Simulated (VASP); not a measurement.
# TiSe (Pm-3m) in VASP: further runs

Runs on TiSe. Level: PBE. Tasks: single point, relaxation of cell and atoms.

Program: VASP 6.6.1. These are calculated values, not measurements. Logs are shortened: lines on timing, memory, paths and dates and some standing lists are left out, and cuts for length are marked.

### Step 1. The cell of the first run

The structure is cubic, space group Pm-3m (No. 221). Conventional cell: a = 3.204 Å, b = 3.204 Å, c = 3.204 Å, α = 90.00°, β = 90.00°, γ = 90.00°. Around Ti (site symmetry m-3m) lie 8 Se at 2.77 Å. Se (site symmetry m-3m) has 8 Ti at 2.77 Å as nearest neighbours.

The cell was built by a generator and needn't be a form met in nature.

### Step 2. Single point, PBE (random cell by space group and Wyckoff sites (Pm-3m, No. 221))

Contents of INCAR:

```
SYSTEM = TiSe
PREC = Accurate
ENCUT = 520
EDIFF = 1E-6
ISMEAR = 0
SIGMA = 0.1
LREAL = .FALSE.
LASPH = .TRUE.
NELM = 100
ALGO = Normal
ISIF = 2
LWAVE = .FALSE.
LCHARG = .FALSE.
GGA = PE
NBANDS = 16
```

Contents of KPOINTS:

```
regular mesh
0
G
  18 18 18
  0 0 0
```

Contents of POSCAR:

```
TiSe
1.0
    3.2035941189      0.0000000000      0.0000000000
    0.0000000000      3.2035941189      0.0000000000
    0.0000000000      0.0000000000      3.2035941189
Ti Se
1 1
Direct
    0.0000000000      0.0000000000      0.0000000000
    0.5000000000      0.5000000000      0.5000000000
```

Potentials or basis: VASP PAW PBE potentials, release 64 (Ti_sv, Se).

Started as:

```console
cat potpaw_PBE.64/Ti_sv/POTCAR potpaw_PBE.64/Se/POTCAR > POTCAR
mpirun -np 1 vasp_std > vasp.out
```

OUTCAR:

```text
SYSTEM = TiSe
   PREC = Accurate
   ENCUT = 520
   EDIFF = 1E-6
   ISMEAR = 0
   LREAL = .FALSE.
   LASPH = .TRUE.
   NELM = 100
   ISIF = 2
   GGA = PE

 ion  position               nearest neighbor table
   1  0.000  0.000  0.000-   2 2.77   2 2.77   2 2.77   2 2.77   2 2.77   2 2.77   2 2.77   2 2.77

   2  0.500  0.500  0.500-   1 2.77   1 2.77   1 2.77   1 2.77   1 2.77   1 2.77   1 2.77   1 2.77

  LATTYP: Found a simple cubic cell.
 ALAT       =     3.2035941189

  Lattice vectors:

 A1 = (   3.2035941189,   0.0000000000,   0.0000000000)
 A2 = (   0.0000000000,   3.2035941189,   0.0000000000)
 A3 = (   0.0000000000,   0.0000000000,   3.2035941189)

Analysis of symmetry for initial positions (statically):
=====================================================================
 Subroutine PRICEL returns:
 Original cell was already a primitive cell.

 Routine SETGRP: Setting up the symmetry group for a
 simple cubic supercell.

 Subroutine GETGRP returns: Found 48 space group operations
 (whereof 48 operations were pure point group operations)
 out of a pool of 48 trial point group operations.

The static configuration has the point symmetry O_h .

Analysis of symmetry for dynamics (positions and initial velocities):
=====================================================================
 Subroutine PRICEL returns:
 Original cell was already a primitive cell.

 Routine SETGRP: Setting up the symmetry group for a
 simple cubic supercell.

 Subroutine GETGRP returns: Found 48 space group operations
 (whereof 48 operations were pure point group operations)
 out of a pool of 48 trial point group operations.

The dynamic configuration has the point symmetry O_h .

 Subroutine INISYM returns: Found 48 space group operations
 (whereof 48 operations are pure point group operations),
 and found     1 'primitive' translations

----------------------------------------------------------------------------------------

                                     Primitive cell

  volume of cell :      32.8785

  direct lattice vectors                    reciprocal lattice vectors
     3.203594119  0.000000000  0.000000000     0.312149406  0.000000000  0.000000000
     0.000000000  3.203594119  0.000000000     0.000000000  0.312149406  0.000000000
     0.000000000  0.000000000  3.203594119     0.000000000  0.000000000  0.312149406

  length of vectors
     3.203594119  3.203594119  3.203594119     0.312149406  0.312149406  0.312149406

  position of ions in fractional coordinates (direct lattice)
     0.000000000  0.000000000  0.000000000
     0.500000000  0.500000000  0.500000000

  ion indices of the primitive-cell ions
   primitive index   ion index
                 1           1
                 2           2

----------------------------------------------------------------------------------------

 KPOINTS: regular mesh

Automatic generation of k-mesh.
 Grid dimensions read from file:
 generate k-points for:   18   18   18

 Generating k-lattice:

  Cartesian coordinates                     Fractional coordinates (reciprocal lattice)
     0.017341634  0.000000000  0.000000000     0.055555556  0.000000000  0.000000000
     0.000000000  0.017341634  0.000000000     0.000000000  0.055555556  0.000000000
     0.000000000  0.000000000  0.017341634     0.000000000  0.000000000  0.055555556

  Length of vectors
     0.017341634  0.017341634  0.017341634

  Shift w.r.t. Gamma in fractional coordinates (k-lattice)
     0.000000000  0.000000000  0.000000000

 Subroutine IBZKPT returns following result:
 ===========================================

 Found    220 irreducible k-points:

 Following reciprocal coordinates:
            Coordinates               Weight
  0.000000  0.000000  0.000000      1.000000
  0.055556  0.000000  0.000000      6.000000
  0.111111  0.000000  0.000000      6.000000
  0.166667  0.000000  0.000000      6.000000
  0.222222  0.000000  0.000000      6.000000
  0.277778  0.000000  0.000000      6.000000
[... 16 lines left out ...]
  0.277778  0.111111  0.000000     24.000000
  0.333333  0.111111  0.000000     24.000000
 [... further k-points ...]
   k-points           NKPTS =    220   k-points in BZ     NKDIM =    220   number of bands    NBANDS=     16
   number of dos      NEDOS =    301   number of ions     NIONS =      2
   total plane-waves  NPLWV =  13824
   dimension x,y,z NGX =    24 NGY =   24 NGZ =   24
   dimension x,y,z NGXF=    48 NGYF=   48 NGZF=   48
   ions per type =               1   1
   NGX,Y,Z   is equivalent  to a cutoff of  12.45, 12.45, 12.45 a.u.
   NGXF,Y,Z  is equivalent  to a cutoff of  24.91, 24.91, 24.91 a.u.
 SYSTEM =  TiSe
   PREC   = accura    normal or accurate (medium, high low for compatibility)
   ISTART =      0    job   : 0-new  1-cont  2-samecut
   ICHARG =      2    charge: 1-file 2-atom 10-const
   ISPIN  =      1    spin polarized calculation?
   LNONCOLLINEAR =      F non collinear calculations
   LSORBIT =      F    spin-orbit coupling
   LASPH  =      T    aspherical Exc in radial PAW
   ENCUT  =  520.0 eV  38.22 Ry    6.18 a.u.   5.96  5.96  5.96*2*pi/ulx,y,z
   NELM   =    100;   NELMIN=  2; NELMDL= -5     # of ELM steps
   EDIFF  = 0.1E-05   stopping-criterion for ELM
   LREAL  =      F    real-space projection
   EDIFFG = 0.1E-04   stopping-criterion for IOM
   NSW    =      0    number of steps for IOM
   IBRION =     -1    ionic relax: 0-MD 1-quasi-New 2-CG
   NFREE  =      0    steps in history (QN), initial steepest desc. (CG)
   ISIF   =      2    stress and relaxation
   ISYM   =      2    0-nonsym 1-usesym 2-fastsym
   POTIM  = 0.5000    time-step for ionic-motion
   TEBEG  =    0.0;   TEEND  =   0.0 temperature during run
   PSTRESS=    0.0 pullay stress
   NELECT =      18.0000    total number of electrons
   NUPDOWN=      -1.0000    fix difference up-down
   EMIN   =  10.00;   EMAX   =-10.00  energy-range for DOS
   EFERMI =   0.00;   METHOD = LEGACY
   ISMEAR =     0;   SIGMA  =   0.10  broadening in eV -4-tet -1-fermi 0-gaus
   EFERMI_NEDOS =   21; number of points for ismear=-14 and -15
   IALGO  =     38    algorithm
   IMIX   =      4    mixing-type and parameters
     AMIX     =   0.40;   BMIX     =  1.00
     AMIX_MAG =   1.60;   BMIX_MAG =  1.00
  volume/ion in A,a.u.               =      16.44       110.94
  Fermi-wavevector in a.u.,A,eV,Ry     =   1.339250  2.530815 24.403265  1.793589
  Thomas-Fermi vector in A             =   2.467656
   LORBIT       =      0    0 simple, 1 ext, 2 COOP (PROOUT), +10 PAW based schemes
   GGA     = PE    functional components
   LHFCALC =     F    Hartree Fock is set to
   AEXX    =    0.0000 exact exchange contribution
   IVDW    =     0    specifies the selected vdW correction
   LEPSILON=     F    determine dielectric tensor
   LRPA    =     F    only Hartree local field effects (RPA)
 non-spin polarized calculation
 Gauss-broadening in eV      SIGMA  =   0.10
  energy-cutoff  :      520.00
  volume of cell :       32.88
 maximum number of plane-waves:       912
 NGX is ok and might be reduce to    24
   NGX = 11   NGY = 11   NGZ = 11

 number of electron      17.9999992 magnetization

 Free energy of the ion-electron system (eV)
  ---------------------------------------------------
  ext. energy  EPLUGINS =         0.00000000
  ---------------------------------------------------
  free energy    TOTEN  =       -13.03164099 eV

  energy without entropy =      -13.02795994  energy(sigma->0) =      -13.02980046

 E-fermi :   9.2788     XC(G=0): -11.6288

 val. band max:        9.2786039109   @ k =   0.2778   0.2778   0.2778
 cond. band min:       9.3092272351   @ k =   0.2222   0.1667   0.1667
 fundamental gap:      0.0306233243
 Fermi energy:         9.2787603651

 k-point     1 :       0.0000    0.0000    0.0000
  band No.  band energies     occupation
      1     -48.1967      2.00000
      2     -24.4049      2.00000
      3     -24.4049      2.00000
      4     -24.4049      2.00000
      5      -6.7054      2.00000
      6       7.3848      2.00000
[... 8 lines left out ...]
     15      17.3342      0.00000
     16      17.3342      0.00000

 k-point     2 :       0.0556    0.0000    0.0000
  band No.  band energies     occupation
      1     -48.1963      2.00000
      2     -24.4098      2.00000
      3     -24.4044      2.00000
      4     -24.4044      2.00000
      5      -6.6719      2.00000
      6       6.7245      2.00000
[... 8 lines left out ...]
     15      17.2722      0.00000
     16      17.4500      0.00000

 k-point     3 :       0.1111    0.0000    0.0000
  band No.  band energies     occupation
      1     -48.1951      2.00000
      2     -24.4242      2.00000
      3     -24.4030      2.00000
      4     -24.4030      2.00000
      5      -6.5733      2.00000
      6       5.8502      2.00000
[... 8 lines left out ...]
     15      17.0925      0.00000
     16      17.8111      0.00000

 k-point     4 :       0.1667    0.0000    0.0000
  band No.  band energies     occupation
      1     -48.1933      2.00000
      2     -24.4462      2.00000
      3     -24.4009      2.00000
      4     -24.4009      2.00000
      5      -6.4149      2.00000
      6       4.9101      2.00000
[... 8 lines left out ...]
     15      16.8142      0.00000
     16      18.4289      0.00000
[... 324 lines left out ...]
 k-point    22 :       0.2222    0.1111    0.0000
  band No.  band energies     occupation
      1     -48.1896      2.00000
      2     -24.4707      2.00000
      3     -24.4170      2.00000
      4     -24.3966      2.00000
      5      -6.0915      2.00000
      6       4.0756      2.00000
[... 8 lines left out ...]
     15      16.9852      0.00000
     16      19.0543      0.00000

 k-point    23 :       0.2778    0.1111    0.0000
  band No.  band energies     occupation
      1     -48.1872      2.00000
      2     -24.4989      2.00000
      3     -24.4140      2.00000
      4     -24.3939      2.00000
      5      -5.8579      2.00000
      6       3.2332      2.00000
[... 8 lines left out ...]
     15      16.7311      0.00000
     16      18.4014      0.00000

 k-point    24 :       0.3333    0.1111    0.0000
  band No.  band energies     occupation
      1     -48.1851      2.00000
      2     -24.5252      2.00000
      3     -24.4112      2.00000
      4     -24.3914      2.00000
      5      -5.6151      2.00000
      6       2.5010      2.00000
[... 8 lines left out ...]
     15      16.5132      0.00000
     16      17.5514      0.00000

 [... further k-points ...]

------------------------ aborting loop because EDIFF is reached ----------------------------------------

  FORCE on cell =-STRESS in cart. coord.  units (eV):
  Direction    XX          YY          ZZ          XY          YZ          ZX
  --------------------------------------------------------------------------------------
  -------------------------------------------------------------------------------------
  Total        0.0297776      0.0297776      0.0297776     -0.0000000      0.0000000      0.0000000
  in kB        1.4510702      1.4510702      1.4510702     -0.0000000      0.0000000      0.0000000
  external PRESSURE =       1.4510702 kB  Pullay stress =       0.0000000 kB

 VOLUME and BASIS-vectors are now :
 -----------------------------------------------------------------------------
  energy-cutoff  :      520.00
  volume of cell :       32.88
      direct lattice vectors                 reciprocal lattice vectors
     3.203594119  0.000000000  0.000000000     0.312149406  0.000000000  0.000000000
     0.000000000  3.203594119  0.000000000     0.000000000  0.312149406  0.000000000
     0.000000000  0.000000000  3.203594119     0.000000000  0.000000000  0.312149406

 POSITION                                       TOTAL-FORCE (eV/Angst)
 -----------------------------------------------------------------------------------
      0.00000      0.00000      0.00000         0.000000      0.000000      0.000000
      1.60180      1.60180      1.60180         0.000000      0.000000      0.000000
 -----------------------------------------------------------------------------------
    total drift:                                0.000000      0.000000      0.000000

  FREE ENERGIE OF THE ION-ELECTRON SYSTEM (eV)
  ---------------------------------------------------
  free  energy   TOTEN  =       -13.0316409878 eV

  energy  without entropy=      -13.0279599356  energy(sigma->0) =      -13.02980046
```

Run time: 38 s. Hardware: 1 thread of Intel Xeon Platinum 8488C (Sapphire Rapids), shared host; peak memory 0.23 GiB.

Results:

| Property | Result |
| --- | --- |
| Free energy | -13.0316 eV |
| Pressure | 0.1 GPa |
| Band gap on the k mesh | none (metal or under the smearing width) |

Levels at points of the mesh, in eV from the Fermi level:
| k point | band 5 | band 6 | band 7 | band 8 | band 9 | band 10 | band 11 | band 12 | band 13 | band 14 |
| --- | --- | --- | --- | --- | --- | --- | --- | --- | --- | --- |
| (0.00, 0.00, 0.00) | -15.98 | -1.89 | -1.89 | -1.76 | -1.76 | -1.76 | 1.24 | 1.24 | 1.24 | 2.91 |
| (0.50, 0.00, 0.00) | -14.53 | -8.03 | -2.60 | -2.60 | -1.06 | 1.42 | 1.94 | 3.49 | 3.49 | 5.14 |
| (0.50, 0.50, 0.00) | -13.79 | -6.06 | -6.06 | -1.94 | -0.13 | 0.18 | 0.18 | 0.87 | 2.10 | 4.00 |
| (0.50, 0.50, 0.50) | -12.44 | -6.32 | -6.32 | -6.32 | 2.16 | 2.16 | 2.32 | 2.32 | 2.32 | 3.60 |

### Step 3. Relaxation of cell and atoms, PBE (random cell by space group and Wyckoff sites (Pm-3m, No. 221))

Contents of INCAR:

```
SYSTEM = TiSe
PREC = Accurate ; ENCUT = 600
EDIFF = 1E-6 ; ISMEAR = 0
SIGMA = 0.1 ; LREAL = .False.
LASPH = .True. ; NELM = 100
ALGO = Fast ; ISIF = 3
LWAVE = .False. ; LCHARG = .False.
GGA = PE ; IBRION = 2
NSW = 100 ; EDIFFG = -0.01
```

Contents of KPOINTS:

```
regular mesh
0
Gamma
  18 18 18
  0 0 0
```

Contents of POSCAR:

```
TiSe
1.0
    3.2046830701      0.0000000000      0.0000000000
    0.0000000000      3.2046830701      0.0000000000
    0.0000000000      0.0000000000      3.2046830701
Ti Se
1 1
Direct
    0.0000000000      0.0000000000      0.0000000000
    0.5000000000      0.5000000000      0.5000000000
```

Potentials or basis: VASP PAW PBE potentials, release 64 (Ti_sv, Se).

Started as:

```console
cat potpaw_PBE.64/Ti_sv/POTCAR potpaw_PBE.64/Se/POTCAR > POTCAR
mpirun -np 1 vasp_std > vasp.out
```

It took 3 min on 1 thread of Intel Xeon Platinum 8488C (Sapphire Rapids), shared host; peak memory 0.26 GiB.

It converged, with:

```yaml
Free_energy: -13.0320 eV
Pressure_after_relaxing: 0.0 GPa
Band_gap_on_the_k_mesh: none (metal or under the smearing width)
```

Final structure:
```cif
data_structure
_symmetry_space_group_name_H-M 'P 1'
_symmetry_Int_Tables_number 1
_cell_length_a 3.2047
_cell_length_b 3.2047
_cell_length_c 3.2047
_cell_angle_alpha 90.000
_cell_angle_beta 90.000
_cell_angle_gamma 90.000
_cell_volume 32.91
loop_
_atom_site_label
_atom_site_type_symbol
_atom_site_fract_x
_atom_site_fract_y
_atom_site_fract_z
_atom_site_occupancy
Ti1 Ti 0.00000 0.00000 0.00000 1
Se1 Se 0.50000 0.50000 0.50000 1
```

Levels at points of the mesh, in eV from the Fermi level:
```csv
k point,band 7,band 8,band 9,band 10,band 11,band 12
"(0.00, 0.00, 0.00)",-1.89,-1.76,-1.76,-1.76,1.24,1.24
"(0.50, 0.00, 0.00)",-2.60,-2.60,-1.06,1.42,1.95,3.49
"(0.50, 0.50, 0.00)",-6.06,-1.94,-0.13,0.18,0.18,0.87
"(0.50, 0.50, 0.50)",-6.32,-6.32,2.16,2.16,2.32,2.32
```

Caveat: the relaxation stopped at its first step, so nothing moved.

### Step 4. Single point, PBE, collinear spin, typed start (random cell by space group and Wyckoff sites (Pm-3m, No. 221))

Contents of INCAR:

```
SYSTEM = TiSe
PREC = Accurate
ENCUT = 520
EDIFF = 1E-6
ISMEAR = 0
SIGMA = 0.1
LREAL = .FALSE.
LASPH = .TRUE.
NELM = 150
ALGO = Fast
ISIF = 2
LWAVE = .FALSE.
LCHARG = .FALSE.
ISPIN = 2
MAGMOM = 1 0
LORBIT = 11
LMAXMIX = 4
GGA = PE
NBANDS = 20
```

Contents of KPOINTS:

```
regular mesh
0
G
  6 6 6
  0 0 0
```

Contents of POSCAR:

```
TiSe
1.0
    3.2981222300      0.0000000000      0.0000000000
    0.0000000000      3.2981222300      0.0000000000
    0.0000000000      0.0000000000      3.2981222300
Ti Se
1 1
Direct
    0.0000000000      0.0000000000      0.0000000000
    0.5000000000      0.5000000000      0.5000000000
```

Started as:

```console
cat potpaw_PBE.64/Ti_sv/POTCAR potpaw_PBE.64/Se/POTCAR > POTCAR
mpirun -np 1 vasp_std > vasp.out
```

It took 30 s on 1 thread of Intel Xeon Platinum 8488C (Sapphire Rapids), shared host; peak memory 0.18 GiB.

It converged, with:

```yaml
Free_energy: -12.9382 eV
Pressure: -8.2 GPa
Band_gap_on_the_k_mesh: none (metal or under the smearing width)
Net_moment: 0.00 μB per cell
Valence_electrons_inside_the_program's_atomic_spheres: Ti 10.11; Se 3.86
```

Levels at points of the mesh, in eV from the Fermi level:
Spin up:
| k point | band 6 | band 7 | band 8 | band 9 | band 10 | band 11 | band 12 | band 13 |
| --- | --- | --- | --- | --- | --- | --- | --- | --- |
| (0.00, 0.00, 0.00) | -1.89 | -1.89 | -1.89 | -1.77 | -1.77 | 0.96 | 0.96 | 0.96 |
| (0.50, 0.00, 0.00) | -7.61 | -2.58 | -2.58 | -1.06 | 1.12 | 1.54 | 2.88 | 2.88 |
| (0.50, 0.50, 0.00) | -5.81 | -5.81 | -1.89 | -0.42 | 0.06 | 0.06 | 0.52 | 1.69 |
| (0.50, 0.50, 0.50) | -5.94 | -5.94 | -5.94 | 1.74 | 1.74 | 2.12 | 2.12 | 2.12 |
Spin down:
```
           k point  band 5  band 6  band 7  band 8  band 9  band 10  band 11  band 12  band 13  band 14
(0.00, 0.00, 0.00)  -15.55   -1.89   -1.89   -1.89   -1.77    -1.77     0.96     0.96     0.96     1.94
(0.50, 0.00, 0.00)  -14.32   -7.61   -2.58   -2.58   -1.06     1.12     1.54     2.88     2.88     4.40
(0.50, 0.50, 0.00)  -13.64   -5.81   -5.81   -1.89   -0.42     0.06     0.06     0.52     1.69     3.44
(0.50, 0.50, 0.50)  -12.55   -5.94   -5.94   -5.94    1.74     1.74     2.12     2.12     2.12     3.00
```

### Step 5. Overview

```csv
task,spin,cell,k mesh,cutoff (eV),gap on the mesh (eV),pressure (GPa)
single point,off,"random cell by space group and Wyckoff sites (Pm-3m, No. 221)",18 × 18 × 18,520,none,0.1
relaxation of cell and atoms,off,"relaxed from: random cell by space group and Wyckoff sites (Pm-3m, No. 221)",18 × 18 × 18,600,none,0.0
single point,"collinear, typed start","random cell by space group and Wyckoff sites (Pm-3m, No. 221)",6 × 6 × 6,520,none,-8.2
```

Alike in all rows: level PBE; potentials or basis VASP PAW PBE potentials, release 64 (Ti_sv, Se); smearing gaussian 0.1 eV.

Caveats: the relaxation stopped at its first step, so nothing moved (some runs).

Absolute energies hang on the potentials; compare differences alone.
